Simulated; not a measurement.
Input

```yaml
crystal:
  lattice:
    - [5.385475234, 0.0, 0.0]
    - [-2.692737617, 4.6639583641, 0.0]
    - [0.0, 0.0, 17.5889621141]
  atoms:
    - { symbol: Cs, position: [0.0, 0.0, 0.0] }
    - { symbol: Cs, position: [0.0, 0.0, 0.5] }
    - { symbol: Cs, position: [0.3333333333, 0.6666666667, 0.25] }
    - { symbol: Cs, position: [0.6666666667, 0.3333333333, 0.75] }
hamiltonian:
  xc: pbesol
  pseudopotentials:
    kind: paw
    paw:
      Cs: "pseudopotentials/Cs.paw"
basis:
  ecutwfc: 420
  fft_grid_basis: typed
kpoints:
  mp_grid: { grid: [7, 7, 2], shift: [0, 0, 0] }
magnetization:
  spin_polarized: false
scf:
  occupations: { method: fermi_dirac, width: 0.1 }
relax:
  max_steps: 60
  f_tol: 0.01
  cell: {}
```

Terminal output

```
Warning: the record states the generating functional pbe (its physics header spells it `PBE`), which answers neither for hamiltonian.xc's functional nor for the pbesol family's — results may be inconsistent (PPs are generated against a specific XC)
Engine: dft, x86_64-unknown-linux-gnu
Pseudopotentials: kind: paw
Pseudopotential: Cs, paw, valence charge 9, recommended cutoff 420 eV (normal) 
Functional definition: PBEsol
  exchange = pbesol_x
  correlation = pbesol_c
Crystal: 4 atoms, lattice volume = 441.793 Å³
Basis set: ecut = 420 eV, 8561 PW (Γ), exchange–correlation on 72×72×240 points (8 copies of the dense FFT grid, shifted against one another)
Bands: 22, of which v1, the nominal top of the filled ones, is band 18 counted from 1 (17 counted from 0)
Symmetry: 24 space group operations
Space group: P63/mmc (ITA 194), of the structure as read, at distance tolerance 7.6e-5 Å
k-points: 16 of 98
Non-local potential: Cs, projectors of the file, l = 0: 3, l = 1: 2, l = 2: 2, l = 3: 2
PAW form: soft (Blöchl's): semilocal exchange-correlation on the pseudo side does not see the compensation charge
PAW frozen core: Cs, regenerated for the run's functional, and the local potential with it (the file was generated under x = pbe(κ = 0.804, μ = 0.2195149727645171), c = pbe(β = 0.06672455060314922))
PAW one-centre angular grid: Cs, 194 points (default); XC on 64 Gauss nodes
Initial density: superposition of atomic densities (neutral atoms: chi_scale 0, normalization atom), corrected by the library's trained network
Initial wavefunctions: pseudopotential atomic-orbital guess
Functional: x = pbesol(κ = 0.804, μ = 0.12345679012345678), c = pbesol(β = 0.046)
SCF iter   1: F=—  HF=-22343.264358 eV  |F-HF|=—  |Δ(HF+E_count)|=         —  Δρ=4.57e-4  dr2=7.76e-4  ethr=1.77e-3  ⟨swp⟩=6.6  Hψ=1715  notcnv=0
SCF iter   2: F=—  HF=-22343.264837 eV  |F-HF|=—  |Δ(HF+E_count)|=   4.79e-4  Δρ=3.00e-4  dr2=2.95e-4  ethr=2.15e-6  ⟨swp⟩=2.9  Hψ=852  notcnv=0
SCF iter   3: F=—  HF=-22343.265174 eV  |F-HF|=—  |Δ(HF+E_count)|=   3.37e-4  Δρ=7.29e-5  dr2=5.68e-5  ethr=8.19e-7  ⟨swp⟩=2.0  Hψ=648  notcnv=0
SCF iter   4: F=—  HF=-22343.265233 eV  |F-HF|=—  |Δ(HF+E_count)|=   5.89e-5  Δρ=4.16e-5  dr2=2.66e-5  ethr=1.58e-7  ⟨swp⟩=1.5  Hψ=385  notcnv=0
SCF iter   5: F=—  HF=-22343.265234 eV  |F-HF|=—  |Δ(HF+E_count)|=   1.31e-6  Δρ=1.36e-5  dr2=1.61e-6  ethr=7.39e-8  ⟨swp⟩=2.9  Hψ=660  notcnv=0
SCF iter   6: F=—  HF=-22343.265235 eV  |F-HF|=—  |Δ(HF+E_count)|=   8.51e-7  Δρ=5.30e-6  dr2=2.87e-7  ethr=4.47e-9  ⟨swp⟩=2.1  Hψ=523  notcnv=0
SCF iter   7: F=-22343.265235 eV  HF=-22343.265235 eV  |F-HF|=3.22e-8  |Δ(HF+E_count)|=   1.27e-8  Δρ=2.74e-6  dr2=7.77e-8  ethr=2.78e-10  ⟨swp⟩=4.2  Hψ=1321  notcnv=0
SCF 1 converged in 7 iterations: F = -22343.265235 eV  dr2 = 7.77e-8
relax step   1: F+E_penalty+E_count = -22343.26523526 eV  Δ(F+E_penalty+E_count) = +0.000e0 eV  max|allowed force component| = 2.168e-18 eV/Å  Δτ_max = 0.0000 Å  P = -0.030 GPa  Ω = 441.793 Å³  (7 SCF iters, dr2 threshold 1.00e-7 eV, accepted)
Initial density: handed on by an earlier stage of this run
Initial wavefunctions: pseudopotential atomic-orbital guess (no wavefunctions were taken with the density)
iter 1 solved again at ethr=1.86e-7 eV; its pass at ethr=3.10e-3 eV (dr2=6.70e-5 eV) is discarded
SCF iter   1: F=—  HF=-22343.265181 eV  |F-HF|=—  |Δ(HF+E_count)|=         —  Δρ=2.85e-6  dr2=7.01e-8  ethr=1.86e-7  ⟨swp⟩=4.8  Hψ=2966  notcnv=0
SCF iter   2: F=—  HF=-22343.265235 eV  |F-HF|=—  |Δ(HF+E_count)|=   5.44e-5  Δρ=1.58e-6  dr2=4.78e-8  ethr=1.95e-10  ⟨swp⟩=3.5  Hψ=742  notcnv=0
SCF iter   3: F=—  HF=-22343.265235 eV  |F-HF|=—  |Δ(HF+E_count)|=   4.97e-9  Δρ=4.65e-7  dr2=3.56e-9  ethr=1.33e-10  ⟨swp⟩=2.4  Hψ=447  notcnv=0
SCF iter   4: F=—  HF=-22343.265235 eV  |F-HF|=—  |Δ(HF+E_count)|=  2.55e-11  Δρ=1.60e-7  dr2=2.95e-10  ethr=9.90e-12  ⟨swp⟩=2.9  Hψ=543  notcnv=0
SCF iter   5: F=—  HF=-22343.265235 eV  |F-HF|=—  |Δ(HF+E_count)|=  8.37e-11  Δρ=4.74e-8  dr2=4.59e-11  ethr=1.00e-12  ⟨swp⟩=2.9  Hψ=710  notcnv=0
SCF iter   6: F=-22343.265235 eV  HF=-22343.265235 eV  |F-HF|=1.82e-11  |Δ(HF+E_count)|=  7.28e-11  Δρ=2.37e-8  dr2=1.28e-11  ethr=1.00e-12  ⟨swp⟩=5.8  Hψ=1397  notcnv=0
SCF 2 converged in 6 iterations: F = -22343.265235 eV  dr2 = 1.28e-11
relax step   2: F+E_penalty+E_count = -22343.26523529 eV  Δ(F+E_penalty+E_count) = -2.450e-8 eV  max|allowed force component| = 1.952e-18 eV/Å  Δτ_max = 0.0000 Å  P = -0.030 GPa  Ω = 441.793 Å³  stress off target by 3.63e-2 GPa  SCF on the basis re-selected at this cell (its energy is not comparable with the rows above)  (6 SCF iters)
basis re-selected at this cell: Δ(F+E_penalty+E_count) = -2.450e-8 eV, ΔP = +0.000 GPa vs the last step (what re-selecting the basis moved, of the pressure what is left beyond the Pulay correction that the steps carried, after the strain that the cell walked since its last selection, with what the two solves' SCF thresholds leave and, on support functions, any second-order correction that the steps lacked; it is no measure of the basis error at this ecutwfc). This SCF's stress stands 3.63e-2 GPa from its target on what of the cell is left free (relax.cell.stress_tol is 5.00e-2 GPa) and its largest allowed force component is 1.95e-18 eV/Å (relax.f_tol is 1.00e-2 eV/Å): within both
SCF converged after 6 iterations
Free energy (F): -22343.265235 eV
Harris-Foulkes:  -22343.265235 eV  (|F-HF|=1.82e-11)
Internal energy: -22343.109491 eV  (E = F + TS)
E sigma→0 (E₀):  -22343.187363 eV
Entropy (-TS):   -0.155744 eV (-38.936 meV/atom)
Fermi energy:    2.317841 eV
--- Per-component energies (eV) ---
  E_band       = -363.658604
  E_kinetic    = 563.800765
  E_local      = -1549.687408  (includes V_loc(G=0)·N_el)
  E_nonlocal   = 125.165644
  E_hartree    = 540.726103
  E_xc         = -685.126836
  E_vxc        = -496.993172  (∫ρ·V_xc dr)
  E_paw        = -19934.312972  (= ΣΔE_a)
  E_vpaw       = -87.396635  (= ΣTr[D̂ρ^β])
  E_aug_tail   = -0.000005  (compensation charges beyond the density's cutoff)
  E_ewald      = -1404.251423
  E_core_change = 0.576640  (= ΣΔE_core)
  E_smearing   = -0.155744  (= −TS)
  E_closure    = -0.000000  (closes the sum)
  Σ components = -22343.265235   (vs F -22343.265235, Δ=0.00e0)
--- Forces (eV/Å), atoms counted from 1 ---
  atom   1  Cs     0.00000000     0.00000000     0.00000000
  atom   2  Cs    -0.00000000     0.00000000     0.00000000
  atom   3  Cs     0.00000000    -0.00000000     0.00000000
  atom   4  Cs     0.00000000     0.00000000     0.00000000
  max |Σ_I F_I| component: 1.73e-18 eV/Å
--- Stress (GPa, compression-positive) ---
       -0.036331       0.000000       0.000000
        0.000000      -0.036331       0.000000
        0.000000       0.000000      -0.018198
  P = ⅓ Tr σ = -0.0303 GPa (-0.303 kbar)
--- Band table (eV; the first three rows and the last of 16) ---
  k-point 0: bands = ["-21.5013", "-21.4980", "-21.4972", "-21.4939", "-8.3691", "-8.2926", "-8.2914", "-8.2333", "-8.2333", "-8.2230", "-8.2230", "-8.2224", "-8.2224", "-8.2120", "-8.2120", "-8.2117", "0.5939", "1.2296", "1.2299", "2.2715", "3.1230", "3.9522"]
  k-point 1: bands = ["-21.5002", "-21.5002", "-21.4950", "-21.4950", "-8.3468", "-8.3468", "-8.2356", "-8.2356", "-8.2302", "-8.2302", "-8.2302", "-8.2302", "-8.2151", "-8.2151", "-8.2151", "-8.2151", "0.7631", "0.7631", "1.8590", "1.8590", "3.4409", "3.4409"]
  k-point 2: bands = ["-21.5001", "-21.4971", "-21.4963", "-21.4933", "-8.3591", "-8.2965", "-8.2958", "-8.2554", "-8.2405", "-8.2404", "-8.2382", "-8.2338", "-8.2284", "-8.2278", "-8.2157", "-8.2154", "0.7898", "1.4067", "1.4071", "2.4822", "3.0997", "3.8902"]
  k-point 15: bands = ["-21.4929", "-21.4929", "-21.4916", "-21.4916", "-8.3365", "-8.3365", "-8.3311", "-8.3311", "-8.2994", "-8.2994", "-8.2871", "-8.2871", "-8.2600", "-8.2600", "-8.2443", "-8.2443", "2.5810", "2.5810", "3.0406", "3.0406", "3.2388", "3.2388"]
--- Relaxed structure (1 steps of the walk, 1 accepted, 1 SCFs on fresh bases) ---
  F+E_penalty+E_count = -22343.26523529 eV   max|allowed force component| = 1.952e-18 eV/Å   (the final SCF, on the basis selected at the relaxed cell)
  cell:  # Å, volume = 441.7931 Å³
    - [5.3854752340023415, 0.0, 0.0]
    - [-2.6927376170011708, 4.663958364097972, 0.0]
    - [0.0, 0.0, 17.5889621141]
  atoms:
    - { symbol: Cs, position: [0.0, 0.0, 0.0] }
    - { symbol: Cs, position: [0.0, 0.0, 0.5] }
    - { symbol: Cs, position: [0.3333333333333333, 0.6666666666666667, 0.25] }
    - { symbol: Cs, position: [0.6666666666666667, 0.3333333333333333, 0.7500000000000001] }
```

The PBEsol relaxation behind this (4 atoms in its input) took 14 s of wall time on 2 threads of Intel Xeon Platinum 8375C (Ice Lake). The host was shared, so the time is rough. The program was a development build.
